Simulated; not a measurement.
IrRu:

```
Ru Ir
1.0
     2.75769    0.00000    0.00000
     0.00000    2.75769    0.00000
     0.00000    0.00000    3.89974
Ru Ir
1 1
Cartesian
  0.0000 0.0000 0.0000
  1.3788 1.3788 1.9499
```

The cell was built by a generator and needn't be a form met in nature.

```yaml
Program: an electronic-structure code
Task: relaxation of cell and atoms
Functional: HSE06
Potentials_or_basis: built-in PAW
Cutoff: "420 eV (not typed: the program's choice for these potentials)"
k_mesh: 5 × 5 × 4
Occupations: fermi-dirac, width 0.05 eV
Spin: no spin polarisation
```

At the start: volume 14.83 Å³/atom.

Question: Where does the relaxation end?

Answer: It ends after 9 steps and the volume is 13.57 Å³/atom (-8.5 %); space group P4/mmm (No. 123, to 0.05 Å).

Step by step:
```csv
step,energy change (eV),largest force (eV/Å),volume (Å³)
1,0.0000,0.0000,29.66
2,-0.1437,0.0000,25.76
3,-0.2338,0.0000,27.40
4,-0.2372,0.0000,27.17
5,-0.2373,0.0000,27.14
6,-0.2373,0.0000,27.14
7,-0.2359,0.0000,27.14
8,-0.2359,0.0000,27.15
9,-0.2359,0.0000,27.15
```

Final structure:
```xyz
2
Lattice="2.6623 0.0000 0.0000 0.0000 2.6623 0.0000 0.0000 0.0000 3.8301" Properties=species:S:1:pos:R:3 pbc="T T T"
Ru    0.0000    0.0000    0.0000
Ir    1.3311    1.3311    1.9150
```

Caveat: the k mesh is coarse (spacing up to 0.46 Å⁻¹), so the values aren't converged, least of all with exact exchange; the plane-wave basis is chosen anew once the cell has moved, so the energies of steps on either side of that aren't comparable; the PAW data sets come from PBE, with cores solved anew for the run's functional, which leaves a small shift of forces and pressure.

Cost: the HSE06 cell relaxation behind this (2 atoms in its input) took 96 s on one NVIDIA H100 GPU, with 2 threads of AMD EPYC 7R13 (Zen 3). The host was shared, and the program was a development build.
